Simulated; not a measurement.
The cell is Al₄AsN₃ as one 8-atom ordering (P-43m) on the zincblende lattice; cell and atoms were relaxed with r2SCAN. Space group P-43m (No. 215), cubic; conventional cell a = 4.703 Å, 13.00 Å³ an atom. N has 4 Al at 1.98 Å; Al has 3 N at 1.98 Å and 1 As at 2.24 Å; As has 4 Al at 2.24 Å.

```cif
data_structure
_symmetry_space_group_name_H-M 'P 1'
_symmetry_Int_Tables_number 1
_cell_length_a 4.7026
_cell_length_b 4.7026
_cell_length_c 4.7026
_cell_angle_alpha 90.000
_cell_angle_beta 90.000
_cell_angle_gamma 90.000
_cell_volume 103.99
loop_
_atom_site_label
_atom_site_type_symbol
_atom_site_fract_x
_atom_site_fract_y
_atom_site_fract_z
_atom_site_occupancy
N1 N 0.50000 0.00000 0.00000 1
Al1 Al 0.22451 0.77549 0.77549 1
N2 N 0.00000 0.50000 0.00000 1
Al2 Al 0.77549 0.22451 0.77549 1
N3 N 0.00000 0.00000 0.50000 1
Al3 Al 0.77549 0.77549 0.22451 1
As1 As 0.50000 0.50000 0.50000 1
Al4 Al 0.22451 0.22451 0.22451 1
```

The questions ask for values computed with an electronic-structure code on this geometry. All values are calculated for a non-magnetic cell, which may be hypothetical.

Given (6×6×6 mesh): With r2SCAN the bands overlap by 0.14 eV (counted from 1, band 21 peaks at R and band 22 bottoms out at Γ): no gap.

Q: Estimate the gap with PBE on 6×6×6.

A: With PBE the bands overlap by 0.21 eV (counted from 1, band 21 peaks at R and band 22 bottoms out at Γ–X (0.30 of the way from Γ)): no gap.

Q: How does the gap change from r2SCAN to PBE+SOC (6×6×6)?

A: PBE+SOC gives no gap: the lowest nominally empty band dips 0.26 eV below the top of the last filled one (its bottom at Γ–X (0.30 of the way from Γ), the top at R), so the cell is a metal or semimetal at this level. Spin-orbit coupling itself accounts for -0.05 eV.

Q: What do these levels agree on?

A: No level opens a gap, but no hybrid is among them, and semilocal functionals can close a real gap.

Only the levels marked +SOC include spin-orbit coupling.

Run times: 5 timed runs behind this (inputs of 8 atoms) took 5.2 to 18 s of wall time each (median 8.6 s), on 2 threads of AMD EPYC 7R13 (Zen 3), plus one NVIDIA H100 GPU for one of the runs. For example: PBE band structure, 5.2 s on 2 threads; r2SCAN single point, 6.3 s on 2 threads; PBE relaxation, 17 s on 2 threads; r2SCAN relaxation, 18 s on 2 threads. The times give a sense of scale, and aren't a controlled comparison. The hosts were shared, so the times are rough. The program was a development build.
